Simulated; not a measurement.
Input

```yaml
crystal:
  lattice:
    - [0.0, 2.7744917885, 2.7744917885]
    - [2.7744917885, 0.0, 2.7744917885]
    - [2.7744917885, 2.7744917885, 0.0]
  atoms:
    - { symbol: Rh, position: [0.125, 0.125, 0.125] }
    - { symbol: Rh, position: [0.875, 0.875, 0.875] }
hamiltonian:
  xc: revpbe
  pseudopotentials:
    kind: paw
    paw:
      Rh: "pseudopotentials/Rh.paw"
basis:
  ecutwfc: 420
  fft_grid_basis: typed
kpoints:
  mp_grid: { grid: [16, 16, 16], shift: [0, 0, 0] }
magnetization:
  spin_polarized: false
scf:
  occupations: { method: fermi_dirac, width: 0.1 }
```

Terminal output

```
Engine: dft, aarch64-unknown-linux-gnu
Pseudopotentials: kind: paw
Pseudopotential: Rh, paw, valence charge 17, recommended cutoff 420 eV (normal) 
Functional definition: revPBE
  parameter kappa = 1.245
  parameter beta = 0.06672455060314922
  exchange = pbe_x(kappa = kappa, mu = beta*pi^2/3)
  correlation = pbe_c(beta = beta)
Crystal: 2 atoms, lattice volume = 42.715 Å³
Basis set: ecut = 420 eV, 869 PW (Γ)
Bands: 21, of which v1, the nominal top of the filled ones, is band 17 counted from 1 (16 counted from 0)
Symmetry: 48 space group operations
Space group: Fd-3m (ITA 227), of the structure as read, at distance tolerance 3.5e-5 Å
k-points: 145 of 4096
Non-local potential: Rh, projectors of the file, l = 0: 3, l = 1: 2, l = 2: 2, l = 3: 1
PAW form: soft (Blöchl's): semilocal exchange-correlation on the pseudo side does not see the compensation charge
PAW frozen core: Rh, regenerated for the run's functional, and the local potential with it (the file was generated under x = pbe(κ = 0.804, μ = 0.2195149727645171), c = pbe(β = 0.06672455060314922))
PAW one-centre angular grid: Rh, 590 points (default); XC on 64 Gauss nodes
Initial density: superposition of atomic densities (neutral atoms: chi_scale 0, normalization atom), corrected by the library's trained network
Initial wavefunctions: pseudopotential atomic-orbital guess
Functional: x = revpbe(κ = 1.245, μ = 0.2195149727645171), c = pbe(β = 0.06672455060314922)
SCF iter   1: F=—  HF=-12814.383245 eV  |F-HF|=—  |Δ(HF+E_count)|=         —  Δρ=1.06e-2  dr2=4.35e-2  ethr=1.77e-3  ⟨swp⟩=6.0  Hψ=13124  notcnv=0
SCF iter   2: F=—  HF=-12814.381039 eV  |F-HF|=—  |Δ(HF+E_count)|=   2.21e-3  Δρ=7.09e-3  dr2=1.56e-2  ethr=1.28e-4  ⟨swp⟩=2.8  Hψ=6931  notcnv=0
SCF iter   3: F=—  HF=-12814.378260 eV  |F-HF|=—  |Δ(HF+E_count)|=   2.78e-3  Δρ=9.70e-4  dr2=4.81e-4  ethr=4.60e-5  ⟨swp⟩=2.9  Hψ=5754  notcnv=0
SCF iter   4: F=—  HF=-12814.378300 eV  |F-HF|=—  |Δ(HF+E_count)|=   3.96e-5  Δρ=1.99e-4  dr2=2.00e-5  ethr=1.41e-6  ⟨swp⟩=2.0  Hψ=4255  notcnv=0
SCF iter   5: F=—  HF=-12814.378310 eV  |F-HF|=—  |Δ(HF+E_count)|=   9.98e-6  Δρ=2.05e-5  dr2=2.21e-7  ethr=5.89e-8  ⟨swp⟩=2.0  Hψ=4383  notcnv=0
SCF iter   6: F=-12814.378310 eV  HF=-12814.378310 eV  |F-HF|=5.92e-9  |Δ(HF+E_count)|=   1.58e-7  Δρ=2.74e-6  dr2=2.75e-9  ethr=2.94e-10  ⟨swp⟩=2.5  Hψ=6343  notcnv=0
SCF 1 converged in 6 iterations: F = -12814.378310 eV  dr2 = 2.75e-9
SCF converged after 6 iterations
Free energy (F): -12814.378310 eV
Harris-Foulkes:  -12814.378310 eV  (|F-HF|=5.92e-9)
Internal energy: -12814.264953 eV  (E = F + TS)
E sigma→0 (E₀):  -12814.321631 eV
Entropy (-TS):   -0.113357 eV (-56.678 meV/atom)
Fermi energy:    12.948448 eV
--- Per-component energies (eV) ---
  E_band       = -487.756722
  E_kinetic    = 1142.853923
  E_local      = -4759.285457  (includes V_loc(G=0)·N_el)
  E_nonlocal   = 712.602873
  E_hartree    = 1755.874682
  E_xc         = -440.431123
  E_vxc        = -551.791263  (∫ρ·V_xc dr)
  E_paw        = -7185.866553  (= ΣΔE_a)
  E_vpaw       = -543.886805  (= ΣTr[D̂ρ^β])
  E_aug_tail   = 0.001840  (compensation charges beyond the density's cutoff)
  E_ewald      = -4039.865412
  E_core_change = -0.149725  (= ΣΔE_core)
  E_smearing   = -0.113357  (= −TS)
  E_closure    = 0.000000  (closes the sum)
  Σ components = -12814.378310   (vs F -12814.378310, Δ=0.00e0)
```

Launched by

```sh
dft run input.yaml --threads 2 --pin off --max-ram 5120MiB --backend cpu --events-out ev --progress --plain --runs-dir out
```

On 2 threads of Arm Neoverse V2 (shared host) this took about 2 s of wall time and 3.8 s of CPU time.
